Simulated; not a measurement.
## Structure search for SiPbS3

Theory: DFT PBE, scalar-relativistic, plane waves, PAW. All cells share a 420 eV cutoff and Γ-centred k meshes spaced at most about 0.3 Å⁻¹ (about 0.25 or finer for metals, 2π included). No spin polarisation.

Energies over the elements count from the elements' standard structures at the same level, with no fitted energy shifts.

These are static total energies at zero pressure. Only the structures computed here compete, so a lower one can exist. These runs have no spin–orbit coupling, which can matter for Pb. Kohn–Sham gaps at this level usually fall short of measured ones. The missing spin–orbit coupling can work the other way here. The zero gap of Pm-3m at 20.1 Å³/atom, Pm-3m at 27.1 Å³/atom may come from the functional, which often closes small gaps. The reference form of S is held partly by dispersion forces, which this level lacks.

Invented guesses were relaxed alike, and ends that match in structure were merged. ΔE counts from the first row. Coordination counts S atoms around Pb and Si (those within 1.25 times the shortest such distance or 1.15 times the sum of covalent radii; a plus sign parts nearer from farther groups; the shortest distance is added where it is long for a bond). The ends were matched against large subsets of the Crystallography Open Database and the Materials Project, so a missing match doesn't prove that a structure is unreported.

```json
{"#": "1", "reached from": "KNbO3 type (R3m)", "type and space group": "R3m (No. 160)", "atoms": "5", "Å³/atom": "41.7", "coordination": "Si 3, Pb 3+3", "ΔE (meV/atom)": "0", "gap on mesh (eV)": "0.89", "in databases": "no match"}
{"#": "2", "reached from": "CsCdCl3 type (Pm-3m)", "type and space group": "cubic perovskite, Pm-3m (No. 221)", "atoms": "5", "Å³/atom": "20.1", "coordination": "Si 6, Pb 12 from 3.3 Å", "ΔE (meV/atom)": "100", "gap on mesh (eV)": "0.00", "in databases": "no match"}
{"#": "3", "reached from": "random cell", "type and space group": "P4/mmm (No. 123)", "atoms": "5", "Å³/atom": "24.8", "coordination": "Si 4, Pb 2", "ΔE (meV/atom)": "813", "gap on mesh (eV)": "0.00", "in databases": "no match"}
{"#": "4", "reached from": "Tb3GaC type (Pm-3m)", "type and space group": "cubic perovskite, Pm-3m (No. 221)", "atoms": "5", "Å³/atom": "27.1", "coordination": "Si 12 from 3.6 Å, Pb 6", "ΔE (meV/atom)": "1145", "gap on mesh (eV)": "0.00", "in databases": "no match"}
```

The lowest: Space group R3m (No. 160), trigonal, a = 7.252 Å, c = 13.736 Å. Around Si lie 3 S at 2.05 Å and 1 Pb at 3.19 Å; Pb is surrounded by 3 S at 2.79 Å, 1 Si at 3.19 Å and 3 S at 3.47 Å; S has 1 Si at 2.05 Å, 1 Pb at 2.79 Å and 1 Pb at 3.47 Å. Its energy over the elements is −0.263 eV/atom. A negative formation energy is needed for stability but isn't enough: competing phases decide. An observed structure of this formula, if there is one, may be missing.

```
CELL_PARAMETERS angstrom
3.62622 2.09360 4.57877
-3.62622 2.09360 4.57877
0.00000 -4.18720 4.57877
ATOMIC_POSITIONS crystal
Si 0.21604 0.21604 0.21604
Pb 0.44829 0.44829 0.44829
S 0.92131 0.40392 0.40392
S 0.40392 0.92131 0.40392
S 0.40392 0.40392 0.92131
```

The second: Space group Pm-3m (No. 221), cubic, a = 4.651 Å. Si is surrounded by 6 S at 2.33 Å; around Pb lie 12 S at 3.29 Å; S has 2 Si at 2.33 Å, 4 Pb at 3.29 Å and 8 S at 3.29 Å. Counting S atoms around Pb and Si, the first has Si 3, Pb 3+3 and the second has Si 6, Pb 12 from 3.3 Å. Cells relaxed within their symmetry can be saddle points. Some structure types and database cells were kept out of the candidates from the start, so a known form may be missing.
